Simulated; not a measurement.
# LaAs: the change of energy above zero pressure cell and pressure with volume per atom

Plane-wave density functional theory, PAW datasets, Gaussian smearing 0.05 eV: one cell with all forces under 0.002 eV/angstrom; stress (xx yy zz yz xz xy) and pressure positive in compression; spin moments; energy counted from the lowest of this functional's runs near zero pressure. The results are calculated, by an electronic-structure code.

Cell of the first row (space group Fm-3m, No. 225):
```
cell vectors (Å)
   0.0000     3.0295     3.0295
   3.0295     0.0000     3.0295
   3.0295     3.0295     0.0000
atoms (fractions of the cell vectors)
La  0.50000  0.50000  0.50000
As  0.00000  0.00000  0.00000
```

Settings of every row: functional RPBE; exact exchange fraction 0; fraction rule fixed; exchange screening 0 Å⁻¹; dispersion D4; spin treatment none; moment partition spheres; spin axis none; wave cutoff 420 eV; k mesh 6x6x6; SCF start atoms; lower state search light; symmetry use detected.

Atom first moment, atom hubbard u: 0 on all atoms.

Limits: no spin-orbit coupling, which matters for these elements.

```
row  volume per atom (Å³)  energy above zero pressure cell (meV per atom)  pressure (GPa)  dispersion energy (meV per atom)
  1                27.804                                           10.49            3.01                              -620
  2                28.383                                            2.53            1.43                            -606.4
  3                28.723                                            0.42            0.57                            -598.7
  4                28.838                                               ?               ?                                 ?
  5                28.963                                               0               0                            -593.5
  6                29.542                                            2.38           -1.28                            -581.1
  7                30.121                                            9.18           -2.43                            -569.2
```

Question: what energy above zero pressure cell and pressure should row 4 give?

Worked fit of energy above zero pressure cell. Take u = (V_r/V)^(2/3) − 1 with V_r = 28.843 Å³ an atom, which is twice the finite (Eulerian) strain; such expansions in the strain, on which the Birch-Murnaghan equation of state is built, carry the rest volume and the bulk modulus. The shown rows have u = 0.02476, 0.01078, 0.00278, -0.00276, -0.01584, -0.02849. Least squares give energy above zero pressure cell = 0.103 + 75.59 × u + 13865 × u² + 1008 × u³ meV per atom; a parabola predicts inner rows, each left out in turn, worse (root mean square 0.0059 against 0.00049 meV per atom). All shown rows lie on it to the printed digit. Its lowest point lies at u = -0.0027, or V = 28.96 Å³ an atom, and the curvature there gives the bulk modulus at fixed shape and fractions, B = (4/9)(1 + u)² E″(u)/V = 67.8 GPa. The withheld row has u = 0.00012, so the fit gives 0.103 + 75.59 × (0.00012) + 13865 × (0.00012)² + 1008 × (0.00012)³ = 0.11 meV per atom.

The calculation gave 0.11 meV per atom. The fit meets it to the printed digit.

Worked fit of pressure. Take u = (V_r/V)^(2/3) − 1 with V_r = 28.843 Å³ an atom, which is twice the finite (Eulerian) strain; such expansions in the strain, on which the Birch-Murnaghan equation of state is built, carry the rest volume and the bulk modulus. The shown rows have u = 0.02476, 0.01078, 0.00278, -0.00276, -0.01584, -0.02849. Least squares give pressure = 0.283 + 103.2 × u + 280 × u² GPa; a straight line predicts inner rows, each left out in turn, worse (root mean square 0.077 against 0.0022 GPa). All shown rows lie on it to the printed digit. The pressure vanishes at u = -0.0028, or V = 28.96 Å³ an atom, and there the bulk modulus at fixed shape and fractions is B = −V dP/dV = (2/3)(1 + u) dP/du = 67.6 GPa. The withheld row has u = 0.00012, so the fit gives 0.283 + 103.2 × (0.00012) + 280 × (0.00012)² = 0.30 GPa.

The calculation gave 0.29 GPa. The fit lies 0.01 GPa (3.4 % of the value, 0.18 % of the column's range) above it, one unit of the last digit.

The other values of row 4: dispersion energy -596.2 meV per atom.

Run times: 7 timed runs behind this (inputs of 2 atoms) took 0.43 to 0.51 s of wall time each (median 0.44 s), on 4 threads of Intel Xeon Platinum 8488C (Sapphire Rapids). Launch command: `dft run input.yaml --threads 4 --pin off --max-ram 6144MiB --backend cpu --events-out ev --progress --plain --runs-dir out`. The hosts were shared with other jobs. The program was a development build.
